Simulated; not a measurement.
Computed with DFT PBE, scalar-relativistic, plane waves, PAW. Settings: cutoff 420 eV, Γ-centred meshes spaced at most about 0.3 Å⁻¹, and about 0.25 Å⁻¹ or finer for metals (2π included), Gaussian smearing. No spin polarisation in the final relaxations.

These are static total energies at zero pressure.

Compare these two cells of Sc₂GaAs₃, each relaxed at this level.

A.

```
Sc Ga As
1.0
     3.00133    1.73282    3.96827
    -3.00133    1.73282    3.96827
     0.00000   -3.46564    3.96827
Sc Ga As
2 1 3
Direct
  0.65120 0.65120 0.65120
  0.34880 0.34880 0.34880
  0.00000 0.00000 0.00000
  0.00000 0.00000 0.50000
  0.50000 0.00000 0.00000
  0.00000 0.50000 0.00000
```

B.

```
Sc Ga As
1.0
     4.49495    0.00000    0.00000
    -2.24748    3.89274    0.00000
     0.00000    0.00000    8.14174
Sc Ga As
2 1 3
Direct
  0.00000 0.00000 0.67513
  0.00000 0.00000 0.32487
  0.33333 0.66667 0.00000
  0.33333 0.66667 0.50000
  0.66667 0.33333 0.50000
  0.00000 0.00000 0.00000
```

Problem. Which is lower in energy, and by how much?

Solution. B is lower, by 103 meV/atom. A has space group R-3m (No. 166), 20.6 Å³/atom and no gap on its mesh; B has space group P-6m2 (No. 187), 23.7 Å³/atom and no gap. Counting As atoms around Ga and Sc (those within 1.25 times the shortest such distance or 1.15 times the sum of covalent radii, 1.27 where that leaves under three; a plus sign parts nearer from farther groups), A has Sc 3, Ga 6 and B has Sc 1+6, Ga 3. B holds As–As nets (shortest 2.60 Å); in A the shortest As–As distance is 3.00 Å. The lower one is the more open, so pressure narrows the difference. In A, Sc is surrounded by 3 As at 2.78 Å; Ga has 6 As at 2.63 Å; As is surrounded by 2 Ga at 2.63 Å, 2 Sc at 2.78 Å and 4 As at 3.00 Å. In B, Sc is surrounded by 1 As at 2.65 Å, 1 Sc at 2.85 Å and 6 As at 2.96 Å; Ga has 3 As at 2.60 Å; around As on its first site lie 3 As at 2.60 Å and 6 Sc at 2.96 Å; 2 more sites not described. Both come from invented guesses. A third cell relaxed alike, in P6/mmm, lies 245 meV/atom below the lower of the two.

Cells relaxed within their symmetry can be saddle points.

Time and hardware: 3 of the runs behind this (PBE cell relaxation; inputs of 6 atoms) took 93 s to 10 min of wall time each, on one thread of Intel Xeon at 2.5 GHz (Skylake/Cascade Lake). Launch command: `dft run input.yaml --threads 1 --pin off --max-ram 2560MiB --backend cpu --events-out ev --progress --plain --runs-dir out`. The hosts were shared, and the program was a development build.
